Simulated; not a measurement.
Screening candidate structures of SiP7

All numbers below come from DFT PBE, scalar-relativistic, plane waves, PAW. Each cell gets a short relaxation within its symmetry: 420 eV, a coarse mesh through Γ, smearing of 0.2 eV, at most 16 steps to 0.08 eV/Å and 0.8 GPa. No spin polarisation. Energies are free energies per atom, good to about 0.1 eV/atom between metallic cells, end volumes are rough, and groups of ends are read at 0.1 Å.

The candidates are structure types from databases with the species swapped, cells proposed by chemical analogy and random cells on Wyckoff sites, with guessed sizes.

```
 #                    made from                                sites  V start (Å³/atom)
 1        random sites (I4/mmm)                  Si 2a; P 8j, 4c, 2b               19.8
 2           Mg7Sn cell (P-6m2)                  Si 1a; P 3j, 3k, 1d               23.7
 3         random sites (P-6m2)                  Si 1a; P 2i, 3k, 2h               21.0
 4    proposed by analogy (R3m)                  Si 3a; P 9b, 3a, 9b               18.5
 5           MgPt7 cell (Fm-3m)                     Si 4a; P 24d, 4b               18.3
 6           Mg7Cu cell (P-6m2)                  Si 1e; P 3j, 3k, 1b               24.6
 7          random sites (P3m1)                  Si 1b; P 3d, 3d, 1a               23.9
 8          random sites (Cmmm)                  Si 2c; P 4g, 2a, 8q               20.5
 9         random sites (P-3m1)                      Si 1a; P 6i, 1b               21.2
10     proposed by analogy (Pm)  Si 1a; P 1b, 1b, 1a, 1a, 1a, 1b, 1b               18.8
11  proposed by analogy (Pm-3m)                  Si 1a; P 3d, 3c, 1b               18.5
12           random sites (R3m)                     Si 3a; P 18c, 3a               22.8
13          random sites (Cmmm)                  Si 2a; P 8n, 4g, 2d               24.0
14           random sites (R3m)                  Si 3a; P 9b, 9b, 3a               19.0
15         random sites (F-43m)                     Si 4a; P 24g, 4d               21.3
16          random sites (P4mm)              Si 1a; P 2c, 2c, 2c, 1a               21.1
17           Si7Ge cell (P-43m)                      Si 1a; P 4e, 3c               25.2
18        random sites (P6/mmm)                      Si 1b; P 4h, 3g               19.3
19          random sites (C2/m)          Si 2d; P 2c, 4h, 2b, 4i, 2a               20.1
20           Mg7Sb cell (P-6m2)                  Si 1b; P 3k, 3j, 1e               24.0
21         random sites (I-42m)                  Si 2b; P 8i, 4d, 2a               19.4
22        random sites (I4/mmm)                  Si 2a; P 8i, 4c, 2b               23.8
23         random sites (Fm-3m)                     Si 4a; P 24e, 4b               19.9
24        random sites (I4/mmm)                  Si 2b; P 4d, 8j, 2a               19.7
25        random sites (P6/mmm)                      Si 1b; P 6i, 1a               21.1
26        random sites (P6/mmm)                      Si 1a; P 6m, 1b               23.1
27  proposed by analogy (P-3m1)                  Si 2c; P 6i, 6i, 2d               19.0
28          random sites (Fmmm)                 Si 4b; P 16m, 8h, 4a               23.8
29           Fe7Co cell (Im-3m)                      Si 2a; P 6b, 8c               19.9
30        random sites (P4/mmm)                  Si 1c; P 4i, 2e, 1b               19.4
31         random sites (P-31m)                      Si 1b; P 6k, 1a               19.9
```

Task: What does the screen give?

Result: The lowest end has space group R3m (No. 160) and 16.2 Å³/atom; only candidate 4 reaches it. The lowest start before relaxing, candidate 4, is that one. 2 other ends lie within 0.1 eV/atom of it, so the top isn't resolved yet.

```
 #  E start (eV/atom)  E end (eV/atom)  end group  V end (Å³/atom)       finished  same end as
 4               0.11             0.00        R3m             16.2            yes            -
11               0.26             0.07      Pm-3m             15.2            yes            -
28               0.96             0.08       Fmmm             14.8            yes            -
27               0.18             0.11      P-3m1             21.3            yes            -
10               0.14             0.11         Pm             19.0            yes            -
 7               2.91             0.16       P3m1             19.7  stopped early            -
21               0.69             0.28      I-42m             17.3            yes            -
31               1.80             0.34      P-31m             15.8            yes            -
12               1.92             0.38        R3m             15.6  stopped early            -
13               1.93             0.44       Cmmm             17.8  stopped early            -
17               0.62             0.50      P-43m             20.6            yes            -
 6               1.57             0.51      P-6m2             23.3            yes            -
14               2.58             0.51        R3m             23.1            yes            -
20               1.51             0.51      P-6m2             22.6  stopped early            6
 9               0.92             0.56      P-3m1             16.5            yes            -
16               2.60             0.58       P4mm             18.7            yes            -
19               7.32             0.60       C2/m             22.0  stopped early            -
25               0.89             0.60     P6/mmm             15.8            yes            -
30               0.83             0.61     P4/mmm             17.7            yes            -
 8               1.58             0.64       Cmmm             19.4            yes            -
 3               1.86             0.67      P-6m2             20.0            yes            -
29               1.04             0.67      Im-3m             14.3            yes            -
24               1.41             0.70     I4/mmm             22.4  stopped early            -
15               1.30             0.71      F-43m             17.8            yes            -
 2               1.48             0.73      P-6m2             14.6            yes            -
18               1.32             0.78     P6/mmm             23.1            yes            -
 5               1.00             0.84      Fm-3m             14.7            yes            -
26               1.32             0.87     P6/mmm             22.9            yes            -
22               3.01             1.05     I4/mmm             23.3            yes            -
 1               3.72             1.06     I4/mmm             23.1            yes            -
23               2.69             1.10      Fm-3m             22.3            yes            -
```

Energies count from the lowest end; groups are read at 0.1 Å. Cells stopped early, at the step cap or the time limit, are upper bounds. Ends are matched loosely, so a merged end can be a slightly distorted copy, and ends listed apart can be strained forms of one structure.

Weakly bound directions are ill-defined at this level, which has no dispersion term (P-3m1), and this can change margins and order among such cells. The runs shown took about 32 CPU minutes on Intel(R) Xeon(R) Processor @ 2.70GHz, a shared host. Some types were kept out of the candidates beforehand, so the set may lack a known form.
